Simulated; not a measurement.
All-electron LAPW under r²SCAN, scalar-relativistic, energies extrapolated to zero smearing. Slabs are 1×1 cells cut from bulk crystals relaxed on PAW files, with atoms then relaxed, 16 to 20 Å of vacuum, a dipole correction, k spacings of 0.16 to 0.26 Å⁻¹ and smearing of 0.02 to 0.1 eV, without spin–orbit coupling; Cr, Mn, Fe, Co, Ni, Eu and Gd start ferromagnetic, the others run without spin. The bulk type named needn't be the stable one, and no reconstruction is allowed.

```csv
slab,area (Å²),γ (J/m²),Φ (eV),Δd12 (%)
"fcc Ag (110), 5 layers",11.91,1.07,4.17,-8.5
"fcc Ni (111), 4 layers",5.24,2.14,4.90,?
"diamond Si (111), 6 layers",12.83,1.68,?,-15.1
"diamond Si (100), 6 layers",14.82,2.36,5.55,-1.5
```

What belongs in the row "diamond Si (111), 6 layers", column "Φ (eV)"?

4.93.

Fill in "Δd12 (%)" for the row "fcc Ni (111), 4 layers".

-1.2.

Timing: 12 timed runs behind this (inputs of 2 to 6 atoms) took 4.4 s to 7.6 min of wall time each (median 80 s), on 2 threads of various Arm Neoverse and Intel Xeon processors. The hosts were shared, so the times are rough. The program was a development build.
